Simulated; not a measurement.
The elements of this relaxed trial crystal are hidden behind letters.

```
lattice vectors (Å)
   4.6222    0.0000    0.0000
   0.0000    4.6222    0.0000
   0.0000    0.0000   19.6901
fractional positions
X 0.5000 0.5000 0.0000
Z 0.0000 0.0000 0.8413
Z 0.0000 0.0000 0.1587
Z 0.5000 0.5000 0.3294
Z 0.0000 0.0000 0.5000
Z 0.5000 0.5000 0.6706
Q 0.5000 0.0000 0.0730
Q 0.0000 0.5000 0.2440
Q 0.5000 0.0000 0.4147
Q 0.0000 0.5000 0.5853
Q 0.5000 0.0000 0.7560
Q 0.0000 0.5000 0.9270
```

Method: DFT PBE, scalar-relativistic, plane waves, PAW. The final run on the 12-atom cell used 420 eV, a Γ-centred 6×6×2 mesh, 0.02 eV smearing and no spin polarisation.

| Quantity | Value |
| --- | --- |
| Space group | P-4m2 (No. 115) |
| Conventional cell | a = 4.622 Å, c = 19.690 Å |
| Volume per atom | 35.06 Å³ |
| Density | 5.50 g/cm³ |
| Energy over the elements | −0.458 eV/atom |
| Gap on the 6×6×2 mesh of the 12-atom cell | 0.62 eV |

Energies are uncorrected and count from the elements' standard states at the same level.

Problem. X is a d-block element of period 4, Z is a d-block element of period 5 and Q is a p-block element of period 5. Which elements are they?

Solution. X = Zn, Z = Cd, Q = Te, so the formula is ZnCd5Te6. Density times volume gives a mean mass of 5.50 × 35.06/1.6605 = 116.1 u per atom, and this set has 116.1 u. Around Zn lie 4 Te at 2.72 Å; Cd on a site of symmetry 2mm has 4 Te at 2.86 Å; Te on its first site is surrounded by 2 Zn at 2.72 Å and 2 Cd at 2.86 Å; 4 more sites not described. Other sets within the hints have nearly the same mass, so mass alone doesn't settle it; this one was computed.

Spin–orbit coupling, which can matter for Te, is left out. Kohn–Sham gaps at this level usually fall short of measured ones. The missing spin–orbit coupling can work the other way here. A later test with randomly moved atoms came back to the same energy, though modes that don't fit the test's cell weren't probed.

Wall-clock times with 12 atoms in the input, where recorded: PBE single point, 8 s; PBE cell relaxation, 81 s. They ran on 4 threads of Arm Neoverse V1. Launch command: `dft run input.yaml --threads 4 --pin off --max-ram 8192MiB --backend cpu --events-out ev --progress --plain --runs-dir out`. This isn't a like-for-like benchmark. The hosts were shared, so the times are rough. The program was a development build.
